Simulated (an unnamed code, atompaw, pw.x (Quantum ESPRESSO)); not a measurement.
## tungsten: does the PAW (atompaw) potential hold in the solid?

atompaw 4.2.0.5 input, output lines left out:

```
W 74
GGA-PBE scalarrelativistic loggrid 2001 logderivrange -8 5 326
6 6 5 4 0 0
6 1 0
5 2 4
0 0 0
c
c
c
c
v
v
c
c
c
v
v
c
c
v
c
3
2.75 2.15 2.50 1.65
n
n
y
3.3
n
y
-0.15
n
custom polynom vanderbiltortho gaussian
4 0 vpsmatchnc
1.65
2.75
1.85
2.75
2.70
2.70
2.75
```

Atomic tests: cutoffs needed: 30 Ry and 45 Ry (the cutoffs (Ry, on a coarse ladder) from which the occupation-weighted sum of valence levels, in a spherical-Bessel basis at the reference potential, stays within 10 and 1 mRy of its value at 400 Ry); ghost test: no extra level below or beside the all-electron valence levels (s, p, d, f tested) (spherical-Bessel basis up to 400 Ry, 20 bohr box); lowest eigenvalue of the overlap operator: 0.37 (s channel).

Crystal test: diamond W in pw.x 7.5, no spin, 8³ k-points, Fermi–Dirac smearing 0.01 Ry, cutoffs 55/550 Ry. The reference is all-electron LAPW (unnamed code) with the same functional, mesh and smearing; V0 and B0 come from Birch–Murnaghan fits to the pressures at five volumes. Errors are pseudo minus all-electron; Δ is the rms difference of the E(V) curves that follow from these fits, minima aligned, over ±6 % about the mean V0. Mesh and smearing are coarse, so the numbers serve the comparison and aren't converged zero-temperature values; the lattice is a test structure that the element need not adopt.

All-electron: a0 = 5.834 Å (V0 = 24.82 Å³/atom), B0 = 119.3 GPa.

**Question.** How far does the potential miss the all-electron equation of state?

**Answer.** mean pressure error (GPa): -0.93; a0 (Å): 5.819; a0 error (%): -0.26; B0 error (%): -0.2; Δ (meV/atom): 5.1. The largest radius (2.75 bohr) exceeds half the bond length (2.39 bohr), so the spheres overlap, which is one possible source of error among others. The logarithmic derivative shows an extra or strongly shifted pseudo pole above the reference energy (p near 1.89 Ry).

| V (Å³/atom) | P all-electron (GPa) | P pseudo (GPa) |
| --- | --- | --- |
| 23.598 | 6.65 | 5.52 |
| 24.219 | 3.09 | 2.08 |
| 24.840 | -0.08 | -1.00 |
| 25.461 | -2.88 | -3.70 |
| 26.082 | -5.37 | -6.14 |

**Question.** At the middle volume, how do free energy and pressure move when the wave cutoff is lowered (ecutrho held at 550 Ry)?

**Answer.**

```tsv
cutoff (Ry)	shift of F (meV/atom)	shift of P (GPa)
25	+139.8	-0.30
33	+58.9	-1.69
44	+2.1	-0.00
```

The 8 pw.x runs together took about 8.7 min on one core of a shared server CPU.
